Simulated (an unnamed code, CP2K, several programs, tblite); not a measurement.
Energy against volume for CaCd₂P₂, CaAl2Si2 type, at fixed shape and fractional coordinates, computed by several methods (PBE and r2SCAN, where shown, with plane waves in the unnamed code); the cell shown is that of r2SCAN. With free coordinates or axes held, a curve is too stiff, and on another method's shape its minimum isn't the method's own volume. The symmetry is P-3m1 (No. 164, trigonal); conventional cell a = 4.288 Å, c = 7.041 Å, 22.43 Å³ an atom. Ca is surrounded by 6 P at 3.00 Å; Cd is surrounded by 4 P at 2.62–2.80 Å; P is surrounded by 4 Cd at 2.62–2.80 Å and 3 Ca at 3.00 Å. Note: simulated data, non-magnetic, for a generated structure that need not be the stable one. Energies count from each curve's lowest point; fits are third-order Birch-Murnaghan.

```cif
data_structure
_symmetry_space_group_name_H-M 'P-3m1'
_symmetry_Int_Tables_number 164
_cell_length_a 4.2883
_cell_length_b 4.2883
_cell_length_c 7.0413
_cell_angle_alpha 90.000
_cell_angle_beta 90.000
_cell_angle_gamma 120.000
_cell_volume 112.14
loop_
_atom_site_label
_atom_site_type_symbol
_atom_site_symmetry_multiplicity
_atom_site_Wyckoff_symbol
_atom_site_fract_x
_atom_site_fract_y
_atom_site_fract_z
_atom_site_occupancy
Ca1 Ca 1 a 0.00000 0.00000 0.00000 1
Cd1 Cd 2 d 0.33333 0.66667 0.63821 1
P1 P 2 d 0.33333 0.66667 0.24084 1
```

GFN1-xTB (tblite), on the shape of the cell shown, as a cluster of 90 atoms at the zone centre:
```csv
V (Å³/atom),E (meV/atom)
19.736,247.30
21.082,145.28
22.428,72.75
23.773,25.36
25.119,0.00
```
This method gives a far smaller gap than DFT, or none.
The lowest point is an end point, so the minimum isn't bracketed.

Q: PBE/DZVP (CP2K), on the shape of the cell shown, gives
```csv
V (Å³/atom),E (meV/atom)
19.736,117.11
21.082,34.74
22.428,0.12
23.773,0.00
25.119,24.83
```
What equilibrium volume and bulk modulus follow?

A: V₀ = 23.09 Å³ an atom and B₀ = 60 GPa.

PBE/SZV (CP2K), on the shape of the cell shown:
```csv
V (Å³/atom),E (meV/atom)
19.736,313.25
21.082,154.08
22.428,59.48
23.773,12.30
25.119,0.00
```
The lowest point is an end point, so the minimum isn't bracketed.

Q: r2SCAN, on the shape of its own relaxed cell, gives
```csv
V (Å³/atom),E (meV/atom)
21.082,18.71
21.755,4.39
22.428,0.00
23.101,4.04
23.773,15.27
```
What equilibrium volume and bulk modulus follow?

A: V₀ = 22.42 Å³ an atom and B₀ = 67 GPa.

light PBE (260 eV, its own mesh), on the shape of the cell shown:
```csv
V (Å³/atom),E (meV/atom)
20.633,54.90
21.531,16.61
22.428,0.00
23.325,8.48
24.222,18.84
25.119,45.30
```
The points scatter about a smooth fit, as a low cutoff and a light mesh can make them, so no fit is quoted.

The runs are scalar-relativistic, without spin-orbit coupling.

Wall times, where recorded: PBE single point in the unnamed code (6 runs, 5 atoms), 1.1 to 1.4 s each on 2 threads; r2SCAN single point in the unnamed code (5 runs, 5 atoms), 8.1 to 8.6 s each on 2 threads. They ran on Arm Neoverse V1. Each time covers all that its run computed. The hosts were shared, so the times are rough. The unnamed code was a development build.
